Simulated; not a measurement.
Relaxing cobalt (fcc)

The calculation used DFT, PBEsol, plane waves (420 eV) with PAW, scalar-relativistic. The PAW files were generated under PBE, with cores re-solved for the functional.

k-point mesh 12×12×9, Fermi-Dirac smearing 0.05 eV, starting moments 1.70, -1.70 μB. Cell and atoms relax.

Starting structure:

```yaml
crystal:
  lattice:
    - [2.5018880127, 0.0, 0.0]
    - [0.0, 2.5018880127, 0.0]
    - [0.0, 0.0, 3.5382039592]
  atoms:
    - { symbol: Co, position: [0.0, 0.0, 0.0], spin: 1.7 }
    - { symbol: Co, position: [0.5, 0.5, 0.5], spin: -1.7 }
hamiltonian:
  xc: pbesol
  pseudopotentials:
    kind: paw
    paw:
      Co: "pseudopotentials/Co.paw"
basis:
  ecutwfc: 420
  fft_grid_basis: typed
kpoints:
  mp_grid: { grid: [12, 12, 9], shift: [0, 0, 0] }
magnetization:
  spin_polarized: true
scf:
  occupations: { method: fermi_dirac, width: 0.05 }
relax:
  max_steps: 60
  f_tol: 0.01
  cell: {}
```

**Question.** The pressure at the start is -25.2 GPa. By how much does the volume change?

**Answer.** From 11.07 to 9.88 Å³ per atom, -10.8 %. The final cell has a = 3.406 Å.

**Question.** How much energy does the relaxation gain?

**Answer.** 104.7 meV per atom.

**Question.** Which magnetic state does it end in?

**Answer.** non-magnetic.

Timing: the PBEsol relaxation behind this (2 atoms in its input) took 19 s on 2 threads of Arm Neoverse V2. Command: `dft run input.yaml --threads 2 --pin off --max-ram 5120MiB --backend cpu --events-out ev --progress --plain --runs-dir out`. The host was shared, and the program was a development build.
